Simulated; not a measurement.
Level of theory: DFT PBE, scalar-relativistic, plane waves, PAW. Cutoff 420 eV, Γ-centred meshes of about 0.25 Å⁻¹ or finer for metals and 0.3 Å⁻¹ for insulators (2π included), Gaussian smearing. No spin polarisation.

These are static total energies at zero pressure.

Two forms of Ta5AlB2 were relaxed alike.

1.

```xyz
8
Lattice="3.8193 0.0000 0.0000 0.0000 3.8193 0.0000 0.0000 0.0000 8.2058" Properties=species:S:1:pos:R:3 pbc="T T T"
Ta    0.0000    1.9097    1.9504
Ta    1.9097    0.0000    1.9504
Ta    0.0000    1.9097    6.2553
Ta    1.9097    0.0000    6.2553
Ta    1.9097    1.9097    4.1029
Al    1.9097    1.9097    0.0000
B     0.0000    0.0000    4.1029
B     0.0000    0.0000    0.0000
```

2.

```xyz
8
Lattice="-2.1685 2.1685 6.2783 2.1685 -2.1685 6.2783 2.1685 2.1685 -6.2783" Properties=species:S:1:pos:R:3 pbc="T T T"
Ta    0.0000    2.1685    1.8454
Ta    0.0000    2.1685    4.4328
Ta    2.1685    0.0000    4.4328
Ta    2.1685    0.0000    1.8454
Ta    0.0000    0.0000    0.0000
Al    0.0000    0.0000    6.2783
B     0.0000    0.0000    2.9866
B     0.0000    0.0000    9.5699
```

**Question.** Which form is favoured at zero pressure, and by what margin per atom?

**Answer.** Cell 2 is lower, by 294 meV/atom. Cell 1 has space group P4/mmm (No. 123), 15.0 Å³/atom and no gap on its mesh; cell 2 has space group I4/mmm (No. 139), 14.8 Å³/atom and no gap. The shortest distance is 2.70 Å (Al–B, Ta–B and Ta–Ta) in cell 1 and 2.45 Å (Ta–B) in cell 2. In cell 1, Ta on a site of symmetry 2mm is surrounded by 4 Ta at 2.70 Å, 2 Al at 2.73 Å, 4 B at 2.73–2.88 Å and 2 Ta at 2.88 Å; Al has 4 B at 2.70 Å and 8 Ta at 2.73 Å; around B on its first site lie 4 Ta at 2.70 Å and 8 Ta at 2.88 Å; 2 more sites not described. In cell 2, Ta on a site of symmetry 2mm has 2 B at 2.45 Å, 1 Ta at 2.59 Å, 2 B at 2.61 Å, 2 Al at 2.85 Å, 2 Ta at 2.85 Å, 4 Ta at 3.07 Å and 1 Ta at 3.69 Å; around Al lie 8 Ta at 2.85 Å, 4 Ta at 3.07 Å and 2 B at 3.29 Å; B has 4 Ta at 2.45 Å, 4 Ta at 2.61 Å, 1 Ta at 2.99 Å, 4 B at 3.08 Å and 1 Al at 3.29 Å; 1 more site not described. Both come from trial cells of a structure search.

These runs have no spin–orbit coupling, which can matter for Ta. With atoms moved at random, cell 2 came back. Cell 1 had no clear such test and can be a saddle point.

Wall time of the runs, where recorded: PBE cell relaxation (2 runs, 8 atoms), 46 s to 1.7 min each on one thread; PBE phonon run, 23 min on 3 threads. They ran on Intel Xeon 6975P-C (Granite Rapids). Launch command of the longest: `dft run input.yaml --threads 3 --pin off --max-ram 7680MiB --backend cpu --events-out ev --progress --plain --runs-dir out`. Each time covers all that its run computed. The hosts were shared, so the times are rough. The program was a development build.
